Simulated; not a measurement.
Computed with an electronic-structure code (plane waves, PAW, 420 eV cutoff): PBEsol, scalar-relativistic, no spin polarisation, Γ-centred 8×8×6 mesh, 0.05 eV Gaussian smearing. The datasets are the program's generated set soft_2.

The calculation on XP, where X is one element, gave:

```
Space group                                           : P6_3/mmc (No. 194)
Conventional cell                                     : a = 4.434 Å, b = 4.434 Å, c = 5.131 Å, α = 90.00°, β = 90.00°, γ = 120.00°
Volume                                                : 21.84 Å³/atom
Band gap                                              : zero (metallic)
Density of states at the Fermi level                  : 0.64 states/(eV·atom)
Formation energy from the elements (0 K, uncorrected) : -1.13 eV/atom
Bulk modulus (Birch–Murnaghan)                        : 111 GPa
Pressure derivative B0′                               : 4.0
```

Sites: X on 2c, P on 2d.

Problem. Which element is X?
A. Nb
B. Zr
C. Y
D. Mo

Solution. B. X is Zr, so the compound is ZrP.

This is a trial structure; measured cells of the compound in the Crystallography Open Database are in space group Fm-3m (rock salt).

Wall-clock times with 4 atoms in the input, where recorded: PBEsol single point, 22 s; PBEsol fixed-volume relaxation (4 runs), 36 to 52 s each. They ran on 4 threads (processor not recorded). This isn't a like-for-like benchmark. The program was a development build.
